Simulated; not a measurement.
Input and steps of a relaxation of cell and atoms on a free-standing honeycomb monolayer of GaSb (PBEsol). It starts from the PBE minimum.

```yaml
crystal:
  lattice:
    - [4.3739159797, 0.0, 0.0]
    - [-2.1869579899, 3.7879223525, 0.0]
    - [0.0, 0.0, 24.6]
  atoms:
    - { symbol: Ga, position: [0.3333333333, 0.6666666667, 0.3191226632] }
    - { symbol: Sb, position: [0.6666666667, 0.3333333333, 0.3475440034] }
  periodic: [true, true, false]
kpoints:
  mp_grid: { grid: [6, 6, 1] }
hamiltonian:
  xc: pbesol
scf:
  occupations: { method: fermi_dirac, width: 0.02 }
relax:
  f_tol: 0.005
  cell: {}
```

The trajectory has 5 recorded frames, each with positions in Å and forces in eV/Å. The last, and any step after a large change of cell, is solved on a basis re-selected at its cell; pressure is positive in compression.

Step 1: energy 0.0 meV/atom from step 1, largest force component 0.142 eV/Å
```xyz
2
Lattice="4.3739 0.0000 0.0000 -2.1870 3.7879 0.0000 0.0000 0.0000 24.6000" Properties=species:S:1:pos:R:3:forces:R:3 pbc="T T F"
Ga    0.0000    2.5253    7.8504    0.0000    0.0000    0.1422
Sb    2.1870    1.2626    8.5496    0.0000    0.0000   -0.1422
```

Question: How does the relaxation go on, and where does it end?

Answer:
Step 2: energy -6.6 meV/atom from step 1, largest force component 0.049 eV/Å
```xyz
2
Lattice="4.3349 0.0000 0.0000 -2.1675 3.7541 0.0000 0.0000 0.0000 24.6000" Properties=species:S:1:pos:R:3:forces:R:3 pbc="T T F"
Ga    0.0000    2.5028    7.8777    0.0000    0.0000   -0.0491
Sb    2.1675    1.2514    8.5223    0.0000    0.0000    0.0491
```

Step 3: energy -7.8 meV/atom from step 1, largest force component 0.019 eV/Å
```xyz
2
Lattice="4.3137 0.0000 0.0000 -2.1569 3.7358 0.0000 0.0000 0.0000 24.6000" Properties=species:S:1:pos:R:3:forces:R:3 pbc="T T F"
Ga    0.0000    2.4905    7.8664    0.0000    0.0000   -0.0188
Sb    2.1569    1.2453    8.5336    0.0000    0.0000    0.0188
```

Step 4: energy -7.8 meV/atom from step 1, largest force component 0.001 eV/Å
```xyz
2
Lattice="4.3105 0.0000 0.0000 -2.1553 3.7330 0.0000 0.0000 0.0000 24.6000" Properties=species:S:1:pos:R:3:forces:R:3 pbc="T T F"
Ga    0.0000    2.4887    7.8619    0.0000    0.0000    0.0006
Sb    2.1553    1.2443    8.5381    0.0000    0.0000   -0.0006
```

Step 5: energy -7.7 meV/atom from step 1, largest force component 0.001 eV/Å
```xyz
2
Lattice="4.3105 0.0000 0.0000 -2.1553 3.7330 0.0000 0.0000 0.0000 24.6000" Properties=species:S:1:pos:R:3:forces:R:3 pbc="T T F"
Ga    0.0000    2.4887    7.8619    0.0000    0.0000    0.0005
Sb    2.1553    1.2443    8.5381    0.0000    0.0000   -0.0005
```

The walk took 4 steps and changed the area by -2.9 %. The last SCF, on a fresh basis, lies 7.7 meV an atom below the first. At the end: the sheet's in-plane cell has a = 4.311 Å, b = 4.311 Å (γ = 120.0°), and its outermost atoms lie 0.68 Å apart along the normal. Ga is surrounded by 3 Sb at 2.58 Å; Sb is surrounded by 3 Ga at 2.58 Å.

Question: It took 12 s on 1 × NVIDIA H100 80GB HBM3 with 2 threads of AMD EPYC 7R13 Processor (Zen 3), on a shared host, load about 3.4 per core. What peak of host memory did it reach?

Answer: About 1.3 GiB.

Spin-unpolarised throughout. Whether this structure exists isn't addressed.
